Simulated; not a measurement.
**Energy ranking of CsYb3Ta2W structures**

The calculation used DFT PBE, scalar-relativistic, plane waves, PAW. All cells share a 420 eV cutoff and Γ-centred k meshes spaced at most about 0.3 Å⁻¹ (about 0.25 or finer for metals, 2π included). Cells run with spin keep no moment; the others have no spin polarisation.

The zero of energy is the elements' standard structures at the same level; no fitted shifts are applied.

These are static total energies at zero pressure. Larger cells and other orderings weren't all tried, so the list isn't exhaustive. The k mesh leaves some 4 meV/atom of noise in the energy of each metallic cell. Spin–orbit coupling, which can matter for Ta and W, is left out. The 4f shell of Yb is treated without a Hubbard U.

Invented guesses were relaxed alike, and ends that match in structure were merged. ΔE counts from the first row. Coordination counts all near atoms (those within 1.25 times the shortest distance at each site; a plus sign parts nearer from farther groups; a slash parts the counts of unlike sites). The ends were matched against large subsets of the Crystallography Open Database and the Materials Project, so a missing match doesn't prove that a structure is unreported.

| # | reached from | type and space group | atoms | Å³/atom | coordination | ΔE (meV/atom) | gap on mesh (eV) | in databases |
| --- | --- | --- | --- | --- | --- | --- | --- | --- |
| 1 | random cell | P4/mmm (No. 123) | 7 | 39.8 | Cs 6, Yb 4/4+2, Ta 2, W 4 | 0 | 0.00 | no match |
| 2 | InCo3SnS2 type (R-3m) | R-3m (No. 166) | 7 | 26.5 | Cs 6+6, Yb 10, Ta 1, W 2 | 18 | 0.00 | no match |
| 3 | random cell | Cmmm (No. 65) | 7 | 37.7 | Cs 6, Yb 8/6+4, Ta 2, W 2 | 168 | 0.00 | no match |
| 4 | random cell | P-6m2 (No. 187) | 7 | 28.1 | Cs 6, Yb 6/1+7, Ta 3+6, W 8 | 172 | 0.00 | no match |

The lowest: Space group P4/mmm (No. 123), tetragonal, a = 5.001 Å, c = 11.142 Å. Around Cs lie 6 Yb at 3.54–3.69 Å and 4 Cs at 5.00 Å; Yb on a site of symmetry 4mm is surrounded by 4 Ta at 3.13 Å, 1 Cs at 3.69 Å, 1 Yb at 3.77 Å and 4 W at 4.01 Å; around Yb on a site of symmetry 4/mmm lie 4 Cs at 3.54 Å; Ta has 2 W at 2.50 Å, 4 Yb at 3.13 Å and 4 Ta at 3.54 Å; W has 4 Ta at 2.50 Å and 8 Yb at 4.01 Å. Its energy over the elements is +1.28 eV/atom. It can't be a ground state, since the elements alone are lower. An observed structure of this formula, if there is one, may be missing.

```yaml
crystal:
  lattice:
    - [5.00063, 0.00000, 0.00000]
    - [0.00000, 5.00063, 0.00000]
    - [0.00000, 0.00000, 11.14205]
  atoms:
    - { symbol: Cs, position: [0.00000, 0.00000, 0.00000] }
    - { symbol: Yb, position: [0.00000, 0.00000, 0.33091] }
    - { symbol: Yb, position: [0.00000, 0.00000, 0.66909] }
    - { symbol: Yb, position: [0.50000, 0.50000, 0.00000] }
    - { symbol: Ta, position: [0.00000, 0.50000, 0.50000] }
    - { symbol: Ta, position: [0.50000, 0.00000, 0.50000] }
    - { symbol: W, position: [0.50000, 0.50000, 0.50000] }
```

The second: Space group R-3m (No. 166), trigonal, a = 6.254 Å, c = 16.427 Å. Cs is surrounded by 6 Yb at 3.28 Å and 6 Ta at 3.62 Å; around Yb lie 4 Yb at 3.13 Å, 2 W at 3.13 Å, 2 Cs at 3.28 Å, 2 Ta at 3.54 Å and 4 Ta at 3.96 Å; Ta has 1 W at 2.43 Å, 3 Yb at 3.54 Å, 3 Cs at 3.62 Å, 3 Ta at 3.66 Å and 6 Yb at 3.96 Å; W is surrounded by 2 Ta at 2.43 Å and 6 Yb at 3.13 Å. Counting all near atoms, the first has Cs 6, Yb 4/4+2, Ta 2, W 4 and the second has Cs 6+6, Yb 10, Ta 1, W 2. Cells relaxed within their symmetry can be saddle points. Some types were kept out of the candidates beforehand, so the set may lack a known form.
